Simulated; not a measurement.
In TaC (rock salt type) the Ta atom of the primitive cell, with all its periodic images, is moved by 0.06 Å along [111].

```
Ta C
1.0
     0.00000    2.24000    2.24000
     2.24000    0.00000    2.24000
     2.24000    2.24000    0.00000
Ta C
1 1
Direct
  0.00773 0.00773 0.00773
  0.50000 0.50000 0.50000
```

Method: HSE06, plane waves, all-electron PAW datasets generated for the crystal, point nucleus.

Cutoff 560 eV; exchange singularity: Wigner-Seitz; k-mesh 4×4×4 Γ-centred; Fermi–Dirac smearing of 0.1 eV; no spin polarisation; no spin–orbit coupling.

Task: What force results?

Result: The force on it along the displacement is -0.5783 eV/Å, a force constant of 9.64 eV/Å². The cell stands under a pressure of -5.2 GPa, which shifts the constant from its value at the relaxed volume.

| atom | Fx (eV/Å) | Fy (eV/Å) | Fz (eV/Å) |
| --- | --- | --- | --- |
| Ta1 | -0.3339 | -0.3339 | -0.3339 |
| C2 | 0.3339 | 0.3339 | 0.3339 |

The k-mesh is coarse, so these values belong to this mesh and can lie far from the converged ones.
